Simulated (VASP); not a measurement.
# CaH12Cl2O6 (Antarcticite) (P321) in VASP: electric field gradients with PBE

Aim: the electric field gradients of CaH12Cl2O6 (Antarcticite) with PBE.

All numbers are computed with VASP 6.6.1; they aren't measurements. Logs are shortened: lines on timing, memory, paths and dates and some standing lists are left out, and cuts for length are marked.

**1. The undisturbed crystal**

The structure is trigonal, space group P321 (No. 150). The conventional cell has a = 7.876 Å, b = 7.876 Å, c = 3.954 Å, α = 90.00°, β = 90.00°, γ = 120.00°. Ca (site symmetry 32) has 9 O at 2.45 to 2.60 Å as nearest neighbours. H (site symmetry 1) is surrounded by 1 O at 0.99 Å. Around H (site symmetry 1) lie 1 O at 0.98 Å. Cl (site symmetry 3) has 6 H at 2.19 to 2.27 Å as nearest neighbours. Around O (site symmetry 2) lie 2 H at 0.99 Å. Around O (site symmetry 2) lie 2 H at 0.98 Å.

**2. Electric field gradients, PBE (atom 4 (H) moved by 0.10 Å)**

Contents of INCAR:

```
PREC = Accurate ; ENCUT = 520
EDIFF = 1E-8 ; ISMEAR = -1
SIGMA = 0.02 ; LREAL = Auto
LASPH = T ; NELM = 100
ALGO = Fast ; ISIF = 2
LWAVE = F ; LCHARG = F
GGA = PE ; LEFG = T
NBANDS = 52
```

Contents of KPOINTS:

```
regular mesh
0
Gamma
  3 3 5
```

Contents of POSCAR:

```
CaH12Cl2O6
1.0
    7.8760000000      0.0000000000      0.0000000000
   -3.9380000000      6.8208160802      0.0000000000
    0.0000000000      0.0000000000      3.9540000000
Ca H Cl O
1 12 2 6
Direct
    0.0000000000      0.0000000000      0.0000000000
    0.7654298836      0.1137086675      0.5182199816
    0.8862913325      0.6517212161      0.5182199816
    0.3556092851      0.2492311187      0.5182199816
    0.1137086675      0.7654298836      0.4817800184
    0.6517212161      0.8862913325      0.4817800184
    0.2345701164      0.3482787839      0.4817800184
    0.4359200138      0.1003462216      0.0991638502
    0.8996537784      0.3355737922      0.0991638502
    0.6644262078      0.5640799862      0.0991638502
    0.1003462216      0.4359200138      0.9008361498
    0.3355737922      0.8996537784      0.9008361498
    0.5640799862      0.6644262078      0.9008361498
    0.6666666667      0.3333333333      0.4029826767
    0.3333333333      0.6666666667      0.5970173233
    0.7851820573      0.0000000000      0.5000000000
    0.0000000000      0.7851820573      0.5000000000
    0.2148179427      0.2148179427      0.5000000000
    0.3110347044      0.0000000000      0.0000000000
    0.0000000000      0.3110347044      0.0000000000
    0.6889652956      0.6889652956      0.0000000000
```

Potentials or basis: VASP PAW PBE potentials, release 64 (Ca_sv, H, Cl, O).

Launch:

```console
$ cat potpaw_PBE.64/Ca_sv/POTCAR potpaw_PBE.64/H/POTCAR potpaw_PBE.64/Cl/POTCAR potpaw_PBE.64/O/POTCAR > POTCAR
$ mpirun -np 1 vasp_std > vasp.out
```

OUTCAR:

```text
PREC = Accurate
   ENCUT = 520
   EDIFF = 1E-8
   ISMEAR = -1
   LREAL = Auto
   LASPH = T
   NELM = 100
   ISIF = 2
   GGA = PE

 ion  position               nearest neighbor table
   1  0.000  0.000  0.000-  20 2.45  21 2.45  19 2.45
   2  0.765  0.114  0.518-  16 0.99
   3  0.886  0.652  0.518-  17 0.99
   4  0.356  0.249  0.518-  18 1.00
   5  0.114  0.765  0.482-  17 0.99
   6  0.652  0.886  0.482-  16 0.99
   7  0.235  0.348  0.482-  18 0.99
   8  0.436  0.100  0.099-  19 0.98
   9  0.900  0.336  0.099-  20 0.98
  10  0.664  0.564  0.099-  21 0.98
  11  0.100  0.436  0.901-  20 0.98
  12  0.336  0.900  0.901-  19 0.98
  13  0.564  0.664  0.901-  21 0.98
  14  0.667  0.333  0.403-
  15  0.333  0.667  0.597-
  16  0.785  0.000  0.500-   2 0.99   6 0.99
  17  0.000  0.785  0.500-   3 0.99   5 0.99
  18  0.215  0.215  0.500-   7 0.99   4 1.00
  19  0.311  0.000  0.000-   8 0.98  12 0.98   1 2.45
  20  0.000  0.311  0.000-  11 0.98   9 0.98   1 2.45
  21  0.689  0.689  0.000-  10 0.98  13 0.98   1 2.45

  LATTYP: Found a hexagonal cell.
 ALAT       =     7.8760000000
 C/A-ratio  =     0.5020314881

  Lattice vectors:

 A1 = (   7.8760000000,   0.0000000000,   0.0000000000)
 A2 = (  -3.9380000000,   6.8208160802,   0.0000000000)
 A3 = (   0.0000000000,   0.0000000000,   3.9540000000)

Analysis of symmetry for initial positions (statically):
=====================================================================
 Subroutine PRICEL returns:
 Original cell was already a primitive cell.

 Routine SETGRP: Setting up the symmetry group for a
 hexagonal supercell.

 Subroutine GETGRP returns: Found  1 space group operations
 (whereof  1 operations were pure point group operations)
 out of a pool of 24 trial point group operations.

The static configuration has the point symmetry C_1 .

Analysis of symmetry for dynamics (positions and initial velocities):
=====================================================================
 Subroutine PRICEL returns:
 Original cell was already a primitive cell.

[... 1371 lines left out ...]
     48       8.4509      0.00000
 [bands above 48 left out]

------------------------ aborting loop because EDIFF is reached ----------------------------------------

  FORCE on cell =-STRESS in cart. coord.  units (eV):
  Direction    XX          YY          ZZ          XY          YZ          ZX
  --------------------------------------------------------------------------------------
  -------------------------------------------------------------------------------------
  Total        0.5114584      0.8652652      1.1315019     -0.5118072     -0.0428272      0.0310827
  in kB        3.8578223      6.5265118      8.5346784     -3.8604530     -0.3230364      0.2344501
  external PRESSURE =       6.3063375 kB  Pullay stress =       0.0000000 kB

 VOLUME and BASIS-vectors are now :
 -----------------------------------------------------------------------------
  energy-cutoff  :      520.00
  volume of cell :      212.41
      direct lattice vectors                 reciprocal lattice vectors
     7.876000000  0.000000000  0.000000000     0.126968004  0.073305011  0.000000000
    -3.938000000  6.820816080  0.000000000     0.000000000  0.146610023  0.000000000
     0.000000000  0.000000000  3.954000000     0.000000000  0.000000000  0.252908447

 POSITION                                       TOTAL-FORCE (eV/Angst)
 -----------------------------------------------------------------------------------
      0.00000      0.00000      0.00000         0.057401      0.005895     -0.004613
      5.58074      0.77559      2.04904        -0.018087      0.072234      0.013869
      4.41395      4.44527      2.04904        -0.053093     -0.052601      0.010154
      1.81931      1.69996      2.04904        -0.375791     -0.600216     -0.041068
     -2.11869      5.22086      1.90496         0.078163      0.035574     -0.012314
      1.64274      6.04523      1.90496        -0.025098     -0.081644     -0.010657
[... 13 lines left out ...]
     -1.22485      2.12151      0.00000        -0.000518     -0.034523      0.000328
      2.71315      4.69931      0.00000         0.016859      0.022612      0.000521
 -----------------------------------------------------------------------------------
    total drift:                                0.000160     -0.000076      0.000034

  FREE ENERGIE OF THE ION-ELECTRON SYSTEM (eV)
  ---------------------------------------------------
  free  energy   TOTEN  =      -101.7208114040 eV

  energy  without entropy=     -101.7208114040  energy(sigma->0) =     -101.72081140

 Electric field gradients (V/A^2)
---------------------------------------------------------------------
 ion       V_xx      V_yy      V_zz      V_xy      V_xz      V_yz
---------------------------------------------------------------------
   1      -2.820    -2.345     5.165    -0.029     0.053     0.079
   2       2.077    17.365   -19.442   -24.523    -2.573     3.313
   3      -7.681    27.127   -19.446    18.878    -1.587    -3.893
   4      29.159   -11.986   -17.173     8.544     3.709     0.792
   5      34.767   -15.338   -19.429    -5.654    -4.157     0.573
   6       2.071    17.358   -19.429    24.492     2.577     3.320
[... 13 lines left out ...]
  20      49.809    30.728   -80.537    16.180  -101.070   -58.181
  21      49.406    30.941   -80.346   -16.287   100.863   -58.253
---------------------------------------------------------------------

 Electric field gradients after diagonalization (V/A^2)
 (convention: |V_zz| > |V_xx| > |V_yy|)
----------------------------------------------------------------------
 ion       V_xx      V_yy      V_zz     asymmetry (V_yy - V_xx)/ V_zz
----------------------------------------------------------------------
   1      -2.822    -2.344     5.166       0.093
   2     -19.764   -15.962    35.726       0.106
   3     -19.769   -15.951    35.720       0.107
   4     -17.471   -13.689    31.160       0.121
   5     -19.751   -15.965    35.716       0.106
   6     -19.752   -15.939    35.692       0.107
[... 13 lines left out ...]
  20     125.167    21.485  -146.652       0.707
  21     124.971    21.452  -146.423       0.707
----------------------------------------------------------------------

           NMR quadrupolar parameters

 Cq : quadrupolar parameter    Cq=e*Q*V_zz/h
 eta: asymmetry parameters     (V_yy - V_xx)/ V_zz
 Q  : nuclear electric quadrupole moment in mb (millibarn)
----------------------------------------------------------------------
 ion       Cq(MHz)       eta       Q (mb)
----------------------------------------------------------------------
   1       0.012       0.093       1.000
   2       0.086       0.106       1.000
   3       0.086       0.107       1.000
   4       0.075       0.121       1.000
   5       0.086       0.106       1.000
   6       0.086       0.107       1.000
[... 13 lines left out ...]
  20      -0.355       0.707       1.000
  21      -0.354       0.707       1.000
----------------------------------------------------------------------
```

Wall time 8 min (1 thread of Intel Xeon 6975P-C (Granite Rapids), shared host); peak memory 0.42 GiB.

What came out:

- Free energy: -101.7208 eV
- Pressure: 0.6 GPa
- Largest force: 1.002 eV/Å
- Band gap on the k mesh: 5.00 eV, direct

Forces in eV/Å, atoms in the order of the input:
```
Ca   0.057  0.006 -0.005
H   -0.018  0.072  0.014
H   -0.053 -0.053  0.010
H   -0.376 -0.600 -0.041
H    0.078  0.036 -0.012
H   -0.025 -0.082 -0.011
H   -0.458  0.031 -0.042
H   -0.002  0.052  0.048
H   -0.065 -0.011  0.036
H    0.056 -0.054  0.041
H    0.052  0.061 -0.044
H    0.016 -0.053 -0.043
H   -0.086  0.019 -0.043
Cl  -0.029  0.026  0.013
Cl   0.015 -0.007 -0.001
O    0.036  0.011 -0.001
O   -0.027  0.018  0.001
O    0.829  0.559  0.061
O   -0.018 -0.019  0.017
O   -0.001 -0.035  0.000
O    0.017  0.023  0.001
```

Stress tensor (GPa, compression positive):
```
 0.39 -0.39  0.02
-0.39  0.65 -0.03
 0.02 -0.03  0.85
```

Levels at points of the mesh, in eV from the valence-band top:
| k point | band 32 | band 33 | band 34 | band 35 | band 36 | band 37 | band 38 | band 39 | band 40 | band 41 |
| --- | --- | --- | --- | --- | --- | --- | --- | --- | --- | --- |
| (0.00, 0.00, 0.00) | -0.53 | -0.50 | -0.48 | -0.14 | 0.00 | 5.00 | 7.05 | 7.08 | 7.51 | 8.05 |

Electric field gradients, principal values (V/Å²):
| atom | Vxx | Vyy | Vzz |
| --- | --- | --- | --- |
| 1 Ca | -2.344 | -2.822 | 5.166 |
| 2 H | -15.962 | -19.764 | 35.726 |
| 3 H | -15.951 | -19.769 | 35.720 |
| 4 H | -13.689 | -17.471 | 31.160 |
| 5 H | -15.965 | -19.751 | 35.716 |
| 6 H | -15.939 | -19.752 | 35.692 |
| 7 H | -15.955 | -19.958 | 35.913 |
| 8 H | -15.393 | -20.493 | 35.886 |
| 9 H | -15.378 | -20.464 | 35.842 |
| 10 H | -15.367 | -20.442 | 35.808 |
| 11 H | -15.355 | -20.437 | 35.792 |
| 12 H | -15.358 | -20.490 | 35.848 |
| 13 H | -15.347 | -20.433 | 35.780 |
| 14 Cl | 12.243 | 19.766 | -32.009 |
| 15 Cl | 15.222 | 16.190 | -31.412 |
| 16 O | 14.846 | 117.317 | -132.164 |
| 17 O | 14.860 | 117.239 | -132.099 |
| 18 O | 28.783 | 106.798 | -135.581 |
| 19 O | 22.047 | 125.534 | -147.581 |
| 20 O | 21.485 | 125.167 | -146.652 |
| 21 O | 21.452 | 124.971 | -146.423 |

Caveat: forces of over 1 eV/Å show positions far from the minimum, so gaps and moduli don't describe the material at rest.
